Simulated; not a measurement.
A free-standing Janus 1T monolayer of SrClI was relaxed with 5 functionals in a plane-wave code, cell and atoms free, the symmetry of the start kept (meshes: PBE 6×6×1, r2SCAN 6×6×1, PBEsol 6×6×1, LDA 6×6×1, HSE06 6×6×1). Values at 0 K without nuclear motion; spin polarisation is off, and the phase may be a hypothetical one.

The r2SCAN result:
```
CELL_PARAMETERS angstrom
4.59124 0.00000 0.00000
-2.29562 3.97613 0.00000
0.00000 0.00000 31.15583
ATOMIC_POSITIONS crystal
Sr 0.00000 0.00000 0.29554
Cl 0.33333 0.66667 0.33691
I 0.66667 0.33333 0.23417
```
Two periodic directions, a and b.

The sheet's in-plane cell has a = 4.591 Å, b = 4.591 Å (γ = 120.0°), and its outermost atoms lie 3.20 Å apart along the normal. Sr has 3 Cl at 2.95 Å and 3 I at 3.27 Å; Cl has 3 Sr at 2.95 Å; I has 3 Sr at 3.27 Å.

**Question.** What lattice does PBE give?

**Answer.** a = 4.612 Å; the area differs by +0.9 % from r2SCAN's. Sr is surrounded by 3 Cl at 2.96 Å and 3 I at 3.28 Å; Cl is surrounded by 3 Sr at 2.96 Å; I is surrounded by 3 Sr at 3.28 Å.

**Question.** How does the cell change with PBEsol?

**Answer.** a = 4.523 Å; the area differs by -3.0 % from r2SCAN's. Sr is surrounded by 3 Cl at 2.91 Å and 3 I at 3.23 Å; Cl is surrounded by 3 Sr at 2.91 Å; I is surrounded by 3 Sr at 3.23 Å.

**Question.** Held at the r2SCAN cell, what mean stress do LDA and PBE find, and does its sign point to their own minimum?

**Answer.** Yes. LDA -1.41 N/m, and its relaxed area is -6.2 % from r2SCAN's; PBE +0.22 N/m, and its relaxed area is +0.9 % from r2SCAN's. Compression counts positive, so a positive stress asks for a larger cell.

Wall times with 3 atoms in the input: LDA single point, 3.2 s; PBE band structure, 6.4 s; PBE relaxation, 12 s; PBEsol relaxation, 13 s; LDA relaxation, 14 s; r2SCAN relaxation, 33 s; HSE06 relaxation, 7 min. They ran on 4 threads of Arm Neoverse V2. Launch command: `dft run input.yaml --threads 4 --pin off --max-ram 5529MiB --backend cpu --events-out ev --progress --plain --runs-dir out`. Each time covers all that its run computed. The hosts were shared with other jobs. The program was a development build.
